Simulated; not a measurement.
# Mo, fcc: geometry optimisation

Theory: DFT, BLYP, plane waves (420 eV) with PAW, scalar-relativistic. (PAW data from PBE, frozen cores regenerated.)

k-point mesh 14×14×14, Fermi-Dirac smearing 0.1 eV, no spin polarisation. Cell and atoms relax.

Starting structure:

```xyz
1
Lattice="0.0000 1.9827 1.9827 1.9827 0.0000 1.9827 1.9827 1.9827 0.0000" Properties=species:S:1:pos:R:3 pbc="T T T"
Mo    0.0000    0.0000    0.0000
```

Question: What cell does the relaxation end in?

Answer: Fm-3m with a = 4.055 Å; 16.67 Å³ per atom against 15.59 at the start (6.9 %).

Question: How much energy does the relaxation gain?

Answer: 52.7 meV per atom.

Cost: the BLYP relaxation behind this needed 2.9 s (wall time) on 2 threads of Arm Neoverse V2. The host was shared, so the time is rough. The program was a development build.
